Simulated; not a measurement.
Computed with DFT PBE, scalar-relativistic, plane waves, PAW. All cells share a 420 eV cutoff and Γ-centred k meshes spaced about 0.3 Å⁻¹ or finer (0.25 for metals, 2π included). No spin polarisation.

All energies are static (0 K, no zero-point motion).

Compare these two cells of ZnSn2N2, each relaxed at this level.

A.

```cif
data_structure
_symmetry_space_group_name_H-M 'P4_2/mmc'
_symmetry_Int_Tables_number 131
_cell_length_a 6.7531
_cell_length_b 6.7531
_cell_length_c 5.5574
_cell_angle_alpha 90.000
_cell_angle_beta 90.000
_cell_angle_gamma 90.000
_cell_volume 253.44
loop_
_atom_site_label
_atom_site_type_symbol
_atom_site_symmetry_multiplicity
_atom_site_Wyckoff_symbol
_atom_site_fract_x
_atom_site_fract_y
_atom_site_fract_z
_atom_site_occupancy
Zn1 Zn 2 c 0.00000 0.50000 0.00000 1
Sn1 Sn 4 j 0.76146 0.00000 0.00000 1
N1 N 4 l 0.77649 0.00000 0.50000 1
```

B.

```cif
data_structure
_symmetry_space_group_name_H-M 'R-3m:H'
_symmetry_Int_Tables_number 166
_cell_length_a 3.2635
_cell_length_b 3.2635
_cell_length_c 28.7266
_cell_angle_alpha 90.000
_cell_angle_beta 90.000
_cell_angle_gamma 120.000
_cell_volume 264.96
loop_
_atom_site_label
_atom_site_type_symbol
_atom_site_symmetry_multiplicity
_atom_site_Wyckoff_symbol
_atom_site_fract_x
_atom_site_fract_y
_atom_site_fract_z
_atom_site_occupancy
Zn1 Zn 3 a 0.00000 0.00000 0.00000 1
Sn1 Sn 6 c 0.00000 0.00000 0.75755 1
N1 N 6 c 0.66667 0.33333 0.71273 1
```

**Question.** Which would you expect to be lower, and how large is the difference?

**Answer.** B is lower, by 57 meV/atom. A has space group P4_2/mmc (No. 131), 25.3 Å³/atom and no gap on its mesh; B has space group R-3m (No. 166), 17.7 Å³/atom and a gap of 0.51 eV. Counting N atoms around Sn and Zn (those within 1.25 times the shortest such distance or 1.15 times the sum of covalent radii, 1.27 where that leaves under three; the shortest distance is added where it exceeds 1.18 times the sum of covalent radii), A has Zn 2, Sn 2 and B has Zn 6 from 2.3 Å, Sn 3. Even the lower one lies +0.36 eV/atom against the reference forms of the elements (uncorrected), so neither is stable at this level. Both come from trial cells of a structure search, whose lowest cell (R-3m, 19.2 Å³/atom) lies 121 meV/atom below the lower of the two.

Weakly bound directions are ill-defined at this level, which has no dispersion term (R-3m), and this can change margins and order among such cells. Kohn–Sham gaps at this level usually fall short of measured ones. The zero gap of P4_2/mmc may come from the functional, which often closes small gaps. Cells relaxed within their symmetry can be saddle points. Some types were kept out of the candidates beforehand, so the set may lack a known form.

Timing: 3 of the runs behind this (PBE cell relaxation; inputs of 5 to 10 atoms) needed 28 s to 1.7 min of wall time each, on one thread of Intel Xeon 6975P-C (Granite Rapids). Launch command: `dft run input.yaml --threads 1 --pin off --max-ram 2560MiB --backend cpu --events-out ev --progress --plain --runs-dir out`. The hosts were shared, and the program was a development build.
